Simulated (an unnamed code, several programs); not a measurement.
CaCd2P2 built on the CaAl2Si2 prototype, relaxed with r2SCAN in the unnamed code (plane waves, PAW): space group P-3m1 (No. 164), trigonal; conventional cell a = 4.288 Å, c = 7.041 Å, 22.43 Å³ an atom. Around Ca lie 6 P at 3.00 Å; around Cd lie 4 P at 2.62–2.80 Å; around P lie 4 Cd at 2.62–2.80 Å and 3 Ca at 3.00 Å. The cell was then scaled with its shape and fractional coordinates held, which makes it stiffer than a relaxed compression. Spin-unpolarised throughout. Whether this structure exists isn't addressed.

| V (Å³/atom) | E (meV/atom) |
| --- | --- |
| 21.082 | 18.71 |
| 21.755 | 4.39 |
| 22.428 | 0.00 |
| 23.773 | 15.27 |

**Question.** Pass a cubic E = c₀ + c₁u + c₂u² + c₃u³, with u = V − 22.259 Å³, through these points.

**Answer.** c₀ = 0.25, c₁ = -3.092, c₂ = 9.780, c₃ = -0.7817 (meV and Å³).

**Question.** Where is the minimum, and what bulk modulus follows?

**Answer.** dE/du = 0 at u = +0.161, so V₀ = 22.42 Å³. B = V₀ d²E/dV² = 22.42 × (2c₂ + 6c₃u) = 22.42 × 18.804 = 422 meV/Å³, and 1 meV/Å³ is 0.16022 GPa: 68 GPa. A third-order Birch-Murnaghan fit to all five points gives 22.42 Å³ and 67 GPa.

**Question.** Predict the energy and the pressure at the withheld volume, 23.101 Å³.

**Answer.** With u = +0.842: E ≈ 4.11 meV and P = −dE/dV ≈ -1.88 GPa. The run gives 4.04 meV and, from its stress, -1.86 GPa.

Cost: 5 of the runs behind this (r2SCAN single point; inputs of 5 atoms) needed 8.1 to 8.6 s of wall time each (median 8.4 s), on 2 threads of Arm Neoverse V1. Launch command: `dft run input.yaml --threads 2 --pin off --max-ram 3686MiB --backend cpu --events-out ev --progress --plain --runs-dir out`. The hosts were shared, so the times are rough. The unnamed code was a development build.
